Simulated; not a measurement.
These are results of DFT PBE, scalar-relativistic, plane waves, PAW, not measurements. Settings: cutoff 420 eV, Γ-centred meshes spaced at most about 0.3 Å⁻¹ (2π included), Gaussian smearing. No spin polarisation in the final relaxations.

Temperature and zero-point effects are left out. All come from trial cells, and lower structures may exist.

**Question.** Order these relaxed structures of SnGe2Te3 by energy, lowest first, with the energy over the lowest of them.
A.

```
CELL_PARAMETERS angstrom
-2.17883 2.17883 9.22188
2.17883 -2.17883 9.22188
2.17883 2.17883 -9.22188
ATOMIC_POSITIONS crystal
Sn 0.00000 0.00000 0.00000
Ge 0.66857 0.66857 0.00000
Ge 0.33143 0.33143 0.00000
Te 0.82809 0.82809 0.00000
Te 0.50000 0.50000 0.00000
Te 0.17191 0.17191 0.00000
```

B.

```
CELL_PARAMETERS angstrom
4.31895 0.00000 0.00000
-2.15947 3.74032 0.00000
0.00000 0.00000 11.04872
ATOMIC_POSITIONS crystal
Sn 0.33333 0.66667 0.33635
Ge 0.00000 0.00000 0.99507
Ge 0.66667 0.33333 0.67697
Te 0.00000 0.00000 0.49213
Te 0.66667 0.33333 0.12737
Te 0.33333 0.66667 0.80911
```

**Answer.** B (0 meV/atom), A (23 meV/atom). Forms: B Sn and Ge ordered on rock salt sites, P3m1; A Sn and Ge ordered on rock salt sites, I4/mmm. Counting Ge or Te atoms around Sn (for each partner element, those within 1.25 times its shortest distance or 1.15 times the sum of covalent radii, where it is the nearest in units of that sum or under 1.3): B has Sn 6; A has Sn 6.

Spin–orbit coupling, which can matter for Te, is left out. Cells relaxed within their symmetry can be saddle points. Some structure types and database cells were kept out of the candidates from the start, so a known form may be missing.

Run times: of two of the runs behind this (PBE cell relaxation; inputs of 6 atoms), the shorter took 14 min of wall time and the longer 15 min, on one thread of AMD EPYC (Zen 3). Launch command: `dft run input.yaml --threads 1 --pin off --max-ram 2560MiB --backend cpu --events-out ev --progress --plain --runs-dir out`. The hosts were shared, and the program was a development build.
